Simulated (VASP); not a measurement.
# Settings for MgS: equation of state

MgS, Fm-3m (no. 225), 2 atoms in the cell. PBEsol; PAW potentials S, Mg (PBE set). VASP 6.6.1.

Wanted: equilibrium volume within 0.2 %; bulk modulus within 1 %.

What the run is for: equation of state.

The series start from Plane-wave cutoff (eV): 340; k-point mesh: 7 × 7 × 7; Volumes: 5 from 0.92 to 1.08; Precision mode (PREC): Accurate; Aspherical gradient terms in the spheres (LASPH): yes; Electronic threshold (eV): 1e-6. Each series keeps the choices made before it, and each single choice may use up half of a tolerance. Times cover all steps of a run.

## Plane-wave cutoff (eV)

| Plane-wave cutoff (eV) | Equilibrium volume (Å³/atom) | Bulk modulus (GPa) | Time (s) |
|---|---|---|---|
| 210 | 17.51 | 80.78 | 11 |
| 260 | 17.36 | 78.62 | 11 |
| 300 | 17.37 | 78.78 | 13 |
| 340 | 17.36 | 78.97 | 12 |
| 390 | 17.36 | 78.93 | 15 |
| 460 | 17.36 | 78.93 | 22 |
| 550 | 17.36 | 78.95 | 24 |
| 650 (reference) | 17.36 | 78.98 | 25 |

Chosen: 260, the loosest value from which every tighter one stays within half of the tolerance.

## k-point mesh

| k-point mesh | Equilibrium volume (Å³/atom) | Bulk modulus (GPa) | Time (s) |
|---|---|---|---|
| 3 × 3 × 3 | 17.73 | 77.6 | 8.6 |
| 4 × 4 × 4 | 17.46 | 77.71 | 9.5 |
| 5 × 5 × 5 | 17.41 | 76.1 | 11 |
| 6 × 6 × 6 | 17.36 | 78.07 | 11 |
| 7 × 7 × 7 | 17.36 | 78.62 | 11 |
| 9 × 9 × 9 | 17.36 | 77.88 | 16 |
| 12 × 12 × 12 (reference) | 17.35 | 77.8 | 23 |

Chosen: 9 × 9 × 9.

## Volumes

| Volumes | Equilibrium volume (Å³/atom) | Bulk modulus (GPa) | Time (s) |
|---|---|---|---|
| 5 from 0.88 to 1.12 | 17.36 | 78.3 | 16 |
| 5 from 0.92 to 1.08 | 17.36 | 77.88 | 16 |
| 7 from 0.91 to 1.09 (reference) | 17.36 | 78.1 | 25 |

Chosen: 5 from 0.88 to 1.12.

## Precision mode (PREC)

| Precision mode (PREC) | Equilibrium volume (Å³/atom) | Bulk modulus (GPa) | Time (s) |
|---|---|---|---|
| SingleN | 17.16 | 82.61 | 10 |
| Normal | 17.33 | 78.57 | 10 |
| Accurate (reference) | 17.36 | 78.3 | 16 |

Chosen: Accurate; the one before it in the list is off by more than half of the tolerance.

## Aspherical gradient terms in the spheres (LASPH)

| Aspherical gradient terms in the spheres (LASPH) | Equilibrium volume (Å³/atom) | Bulk modulus (GPa) | Time (s) |
|---|---|---|---|
| yes | 17.36 | 78.3 | 16 |
| no | 17.36 | 78.3 | 13 |

Chosen: yes; no other choice that stays within half of the tolerance saves 30 % of the time.

## Electronic threshold (eV)

| Electronic threshold (eV) | Equilibrium volume (Å³/atom) | Bulk modulus (GPa) | Time (s) |
|---|---|---|---|
| 0.001 | 17.36 | 78.3 | 13 |
| 0.0001 | 17.36 | 78.3 | 14 |
| 1e-5 | 17.36 | 78.3 | 14 |
| 1e-6 | 17.36 | 78.3 | 16 |
| 1e-7 (reference) | 17.36 | 78.3 | 18 |

Chosen: 0.001.

## All choices together

| Input | Equilibrium volume (Å³/atom) | Bulk modulus (GPa) |
|---|---|---|
| the program's defaults (naive) | 17.36 | 79.81 |
| chosen settings | 17.36 | 78.3 |
| reference settings throughout | 17.36 | 78.96 |

The tolerance is met.

## The input

INCAR:
```
GGA = PS ; ISMEAR = 0
SIGMA = 0.03 ; LWAVE = F
LCHARG = F ; ISIF = 2
NSW = 0 ; PREC = Accurate
LASPH = T ; LREAL = F
ALGO = Normal ; EDIFF = 0.001
NELM = 120 ; GGA_COMPAT = F
ENCUT = 260 ; EFERMI = MIDGAP
```

KPOINTS:
```
Automatic mesh
0
Gamma
  9 9 9
  0 0 0
```

POSCAR.step1:
```
MgS
1.0
    0.0000000000      2.4931194942      2.4931194942
    2.4931194942      0.0000000000      2.4931194942
    2.4931194942      2.4931194942      0.0000000000
S Mg
1 1
Direct
    0.5000000000      0.5000000000      0.5000000000
    0.0000000000      0.0000000000      0.0000000000
```

POSCAR.step2:
```
MgS
1.0
    0.0000000000      2.5485401997      2.5485401997
    2.5485401997      0.0000000000      2.5485401997
    2.5485401997      2.5485401997      0.0000000000
S Mg
1 1
Direct
    0.5000000000      0.5000000000      0.5000000000
    0.0000000000      0.0000000000      0.0000000000
```

POSCAR.step3:
```
MgS
1.0
    0.0000000000      2.6016500000      2.6016500000
    2.6016500000      0.0000000000      2.6016500000
    2.6016500000      2.6016500000      0.0000000000
S Mg
1 1
Direct
    0.5000000000      0.5000000000      0.5000000000
    0.0000000000      0.0000000000      0.0000000000
```

POSCAR.step4:
```
MgS
1.0
    0.0000000000      2.6526756995      2.6526756995
    2.6526756995      0.0000000000      2.6526756995
    2.6526756995      2.6526756995      0.0000000000
S Mg
1 1
Direct
    0.5000000000      0.5000000000      0.5000000000
    0.0000000000      0.0000000000      0.0000000000
```

POSCAR.step5:
```
MgS
1.0
    0.0000000000      2.7018104560      2.7018104560
    2.7018104560      0.0000000000      2.7018104560
    2.7018104560      2.7018104560      0.0000000000
S Mg
1 1
Direct
    0.5000000000      0.5000000000      0.5000000000
    0.0000000000      0.0000000000      0.0000000000
```

Commands (each step's output is kept before the next begins):
```
cat potpaw_PBE.64/S/POTCAR potpaw_PBE.64/Mg/POTCAR > POTCAR
cp POSCAR.step1 POSCAR
mpirun -np 1 vasp_std > vasp.out
cp POSCAR.step2 POSCAR
mpirun -np 1 vasp_std > vasp.out
cp POSCAR.step3 POSCAR
mpirun -np 1 vasp_std > vasp.out
cp POSCAR.step4 POSCAR
mpirun -np 1 vasp_std > vasp.out
cp POSCAR.step5 POSCAR
mpirun -np 1 vasp_std > vasp.out
```

The chosen input took VASP 6.6.1 13 s on 1 core (Intel Xeon 6975P-C (Granite Rapids)), a shared host.

## An input that fails: cutoff far too low, on coarse grids (PREC = Low)

It runs to its end, but against the unchanged starting input it is off by 1.3 % in the equilibrium volume, 11 % in the bulk modulus.

Changes against the starting input:
```
(all steps)
- PREC = Accurate
- NELM = 120
- ENCUT = 340
+ PREC = Low
+ NELM = 84
+ ENCUT = 160
```
